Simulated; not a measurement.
What DFT gives for MgV

```yaml
crystal:
  lattice:
    - [4.49425, 0.00000, 0.00000]
    - [0.00000, 5.43535, 0.00000]
    - [0.02721, 0.00000, 4.72465]
  atoms:
    - { symbol: V, position: [0.00000, 0.18200, 0.25000] }
    - { symbol: V, position: [0.00000, 0.81800, 0.75000] }
    - { symbol: Mg, position: [0.50000, 0.68000, 0.25000] }
    - { symbol: Mg, position: [0.50000, 0.32000, 0.75000] }
```

Level: r2SCAN, no spin polarisation; 500 eV; 8×6×7 Γ-centred mesh; gaussian occupations (width 0.192 eV); the program, fixed geometry.

(1) Which atom feels the largest force, and which way?

(2) What happens at the Fermi level?

(3) What is the formation energy?

(4) How is the charge shared?

(5) Is the cell too large or too small?

Origin: a known structure type with other elements, at an estimated volume, so it need not be a known compound. Caveats: no spin polarisation, so a magnetic state may lie lower; wide smearing; atoms or cell far from equilibrium.

## Answers

(1) The largest is on V1 (and as large on other atoms): 1.00 eV/Å, components (0.00, -1.00, 0.00). It makes 50° with the line to a nearest neighbour, V2 at 3.08 Å.

(2) It is a metal, with about 9.1 states/eV a cell as the mean within 0.25 eV of the Fermi level, mostly V d (89 %).

(3) 1.66 eV an atom against the elements' usual phases (free molecules for gases, crystals otherwise, with no correction for O₂ or N₂), so at this geometry it isn't bound against them. Relaxing would lower it.

(4) Bader charges in e: Mg +0.53, V -0.53. In the mean Mg gives up most and V takes most.

(5) The pressure is -15.4 GPa (compression positive), so with the atoms held at these fractions the cell would first shrink; the forces are large, so a full relaxation may end otherwise. The principal stresses -16.8, -15.5, -14.0 GPa differ, so its shape would change too.

Cost: the run behind this (4 atoms in its input) took 65 s of wall time on one thread (processor not recorded). The program was a development build.
